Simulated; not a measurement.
## Trial structures of HfSnSe4: starts and ends

The calculation used DFT PBE, scalar-relativistic, plane waves, PAW. All cells share a 420 eV cutoff and Γ-centred k meshes spaced at most about 0.3 Å⁻¹ (about 0.25 or finer for metals, 2π included). No spin polarisation in the final relaxations.

Each guess was relaxed in cell and atoms at zero pressure, within the symmetry of its start. These are static total energies at zero pressure. Coordination counts Se atoms around Hf and Sn (those within 1.25 times the shortest such distance or 1.15 times the sum of covalent radii; a plus sign parts nearer from farther groups; the shortest distance is added where it is long for a bond).

```
guess     made from  start group  V start (Å³/atom)  end group  V end (Å³/atom)  coordination at the end  gap on mesh (eV)  E over the lowest end (meV/atom)
    1    NaYF4 type       P4/mmm               23.0     P4/mmm             25.3               Hf 8, Sn 8                 0                               302
    2   ZrTiS4 type        P-3m1               29.0      P-3m1             29.7               Hf 6, Sn 6              0.46                                 0
    3  CeAlNi4 type        P-6m2               27.4      P-6m2             26.1             Hf 3, Sn 3+6                 0                              1240
    4   random cell       P6/mmm               29.4          ?                ?                        ?                 ?                                 ?
    5    TiVB4 type       P6/mmm               22.2     P6/mmm             21.9  Hf 12, Sn 12 from 3.4 Å                 0                               826
```

Guess 4 as it starts:

```cif
data_structure
_symmetry_space_group_name_H-M 'P6/mmm'
_symmetry_Int_Tables_number 191
_cell_length_a 4.3987
_cell_length_b 4.3987
_cell_length_c 10.5190
_cell_angle_alpha 90.000
_cell_angle_beta 90.000
_cell_angle_gamma 120.000
_cell_volume 176.26
loop_
_atom_site_label
_atom_site_type_symbol
_atom_site_symmetry_multiplicity
_atom_site_Wyckoff_symbol
_atom_site_fract_x
_atom_site_fract_y
_atom_site_fract_z
_atom_site_occupancy
Hf1 Hf 1 a 0.00000 0.00000 0.00000 1
Sn1 Sn 1 b 0.00000 0.00000 0.50000 1
Se1 Se 2 e 0.00000 0.00000 0.70178 1
Se2 Se 2 c 0.33333 0.66667 0.00000 1
```

Q: Fill in the missing row: what does this guess relax into, and where does it rank?

A: It ends in space group P6/mmm (No. 191), with a = 4.891 Å, c = 10.421 Å, 36.0 Å³/atom and no gap. It lies 0.68 eV/atom over the lowest end, above guess 1 and below guess 5. Counting Se atoms around Hf and Sn, this end has Hf 8, Sn 2 and the lowest (guess 2) has Hf 6, Sn 6.

Space group P6/mmm (No. 191). a = 4.891 Å, b = 4.891 Å, c = 10.421 Å, α = 90.00°, β = 90.00°, γ = 120.00°
| atom | site | symmetry | x | y | z |
| --- | --- | --- | --- | --- | --- |
| Hf | 1a | 6/mmm | 0.0000 | 0.0000 | 0.0000 |
| Sn | 1b | 6/mmm | 0.0000 | 0.0000 | 0.5000 |
| Se | 2e | 6mm | 0.0000 | 0.0000 | 0.7474 |
| Se | 2c | -6m2 | 0.3333 | 0.6667 | 0.0000 |

The zero of energy is the elements' standard structures at the same level; no fitted shifts are applied. The references include grey tin.

Q: Is the lowest end bound against the elements?

A: Yes: its formation energy is −0.839 eV/atom. It lies below the elements, which doesn't yet make it stable against other compounds or structures.

Weakly bound directions are ill-defined at this level, which has no dispersion term (P-3m1), and this can change margins and order among such cells. Spin–orbit coupling, which can matter for Hf, is left out. Kohn–Sham gaps at this level usually fall short of measured ones. The reference form of Se is held partly by dispersion forces, which this level lacks. Cells relaxed within their symmetry can be saddle points. A lower structure may well exist outside this small set. Some types were kept out of the candidates beforehand, so the set may lack a known form.

Run times: 5 of the runs behind this (PBE cell relaxation; inputs of 6 atoms) took 3.3 to 6.5 min of wall time each (median 4.1 min), on one thread of Intel Xeon at 2.7 GHz. Launch command: `dft run input.yaml --threads 1 --pin off --max-ram 2560MiB --backend cpu --events-out ev --progress --plain --runs-dir out`. The hosts were shared, so the times are rough. The program was a development build.
